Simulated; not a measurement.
**Computed properties of GaBi₂B (ordering on zincblende)**

All numbers come from an electronic-structure code. No magnetic order. The prototype was imposed, so other structures may be more stable.

An ordered 4-atom cell of GaBi₂B on the zincblende lattice (R3m), relaxed with r2SCAN. Space group R3m (No. 160), trigonal; conventional cell a = 4.181 Å, c = 20.889 Å, 26.35 Å³ an atom. Around B lie 4 Bi at 2.39–2.52 Å; around Ga lie 4 Bi at 2.66–2.74 Å; around Bi lie 3 B at 2.52 Å and 1 Ga at 2.74 Å; around Bi lie 1 B at 2.39 Å and 3 Ga at 2.66 Å.

Relaxed lattice by functional, symmetry kept:

| functional | k mesh | a (Å) | c (Å) | volume (Å³/atom) |
| --- | --- | --- | --- | --- |
| PBE | 6×6×6 | 4.210 | 21.245 | 27.17 |
| r2SCAN | 6×6×6 | 4.181 | 20.889 | 26.35 |

Gaps on the r2SCAN cell, each the least over its mesh and the special points:
```json
{"level": "PBE", "k mesh": "8×8×8", "gap (eV)": "none (overlap 0.75)", "kind": "–", "edges": "–", "least direct gap (eV)": "–", "rough cost": "24 core-seconds"}
{"level": "PBE+SOC", "k mesh": "8×8×8", "gap (eV)": "none (overlap 0.57)", "kind": "–", "edges": "–", "least direct gap (eV)": "–", "rough cost": "110 core-seconds"}
{"level": "r2SCAN", "k mesh": "8×8×8", "gap (eV)": "none (overlap 0.60)", "kind": "–", "edges": "–", "least direct gap (eV)": "–", "rough cost": "50 core-seconds"}
```
All runs use a smearing of 0.02 eV.
Wave cutoffs: 420 eV, 500 eV (r2SCAN).
Points off the special ones are mesh points or PBE's searched band edges, reused at the other levels.
Costs come from shared machines and give only the order; PBE's includes the band path. The runs had 2 threads of Arm Neoverse V2 (shared host).

r2SCAN gives no gap: the lowest nominally empty band dips 0.60 eV below the top of the last filled one (its bottom at F, the top at Γ–T (0.20 of the way from Γ)), so the cell is a metal or semimetal at this level. PBE+SOC gives no gap: the lowest nominally empty band dips 0.57 eV below the top of the last filled one (its bottom at F, the top at k = (1/8, 1/4, 1/4)), so the cell is a metal or semimetal at this level.

No level opens a gap, but no hybrid is among them, and semilocal functionals can close a real gap.

Only the levels marked +SOC include spin-orbit coupling.

Coordinates of k points refer to the reciprocal vectors of the primitive cell of the runs.
